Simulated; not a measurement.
## Mg₄Se polymorphs, one row open

The calculation used DFT PBE, scalar-relativistic, plane waves, PAW. All cells share a 420 eV cutoff and Γ-centred k meshes spaced about 0.3 Å⁻¹ or finer (0.25 for metals, 2π included). No spin polarisation.

All energies are static (0 K, no zero-point motion). Rows are sorted by volume; energies count from the lowest form computed. Coordination counts Mg atoms around Se (those within 1.25 times the shortest such distance or 1.15 times the sum of covalent radii; a plus sign parts nearer from farther groups). The table shows 5 of 6 forms computed.

```tsv
row	form	source	atoms	coordination	V (Å³/atom)	gap on mesh (eV)	ΔE (meV/atom)
1	I4/mmm	invented	5	Se 8+2	21.9	0	77
2	P-42_1c	invented	10	Se 8	23.1	0	107
3	P-3m1	invented	10	Se 6	24.3	0	0
4	P-3m1	invented	5	Se 6	24.3	0	?
5	R-3m	invented	5	Se 6	24.5	0	30
```

The cell of row 4:

```
Mg Se
1.0
     3.61825    0.00000    0.00000
    -1.80913    3.13350    0.00000
     0.00000    0.00000   10.73431
Mg Se
4 1
Direct
  0.66667 0.33333 0.84458
  0.33333 0.66667 0.15542
  0.66667 0.33333 0.38599
  0.33333 0.66667 0.61401
  0.00000 0.00000 0.00000
```

Question: Estimate the missing energy, and say where the row ranks.

Answer: 33 meV/atom, which puts it level, within the accuracy, with row 5 and below row 1. Counting Mg atoms around Se, row 4 and the lowest form (row 3) both have Se 6.

An observed structure of this formula, if there is one, may be missing.

For metals, differences of a few meV/atom aren't resolved. Cells relaxed within their symmetry can be saddle points. Some candidate types were left out of the draw beforehand, so a known form may be missing.

Wall time of the runs, where recorded: PBE cell relaxation (12 runs, 5 to 10 atoms), 8.3 s to 3.3 min each on one thread; PBE phonon run, 17 min on 3 threads. They ran on Intel Xeon Platinum 8488C (Sapphire Rapids). Launch command of the longest: `dft run input.yaml --threads 3 --pin off --max-ram 7680MiB --backend cpu --events-out ev --progress --plain --runs-dir out`. Each time covers all that its run computed. The hosts were shared, so the times are rough. The program was a development build.
